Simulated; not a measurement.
# Relaxing palladium (bcc)

Level of theory: DFT, LDA (PW92), plane waves (420 eV) with PAW, scalar-relativistic. The PAW files were generated under PBE, with cores re-solved for the functional.

k-point mesh 14×14×14, Fermi-Dirac smearing 0.05 eV, starting moments 0.50 μB. Cell and atoms relax.

Starting structure:

```xyz
1
Lattice="-1.5437 1.5437 1.5437 1.5437 -1.5437 1.5437 1.5437 1.5437 -1.5437" Properties=species:S:1:pos:R:3 pbc="T T T"
Pd    0.0000    0.0000    0.0000
```

Q: The pressure at the start is -6.3 GPa. By how much does the volume change?

A: From 14.71 to 14.27 Å³ per atom, -3.0 %. The final cell has a = 3.056 Å.

Q: How much energy does the relaxation gain?

A: 9.0 meV per atom.

Q: Which magnetic state does it end in?

A: non-magnetic.

Time and hardware: the run behind this took 6.9 s (wall time) on 2 threads (processor not recorded). The program was a development build.
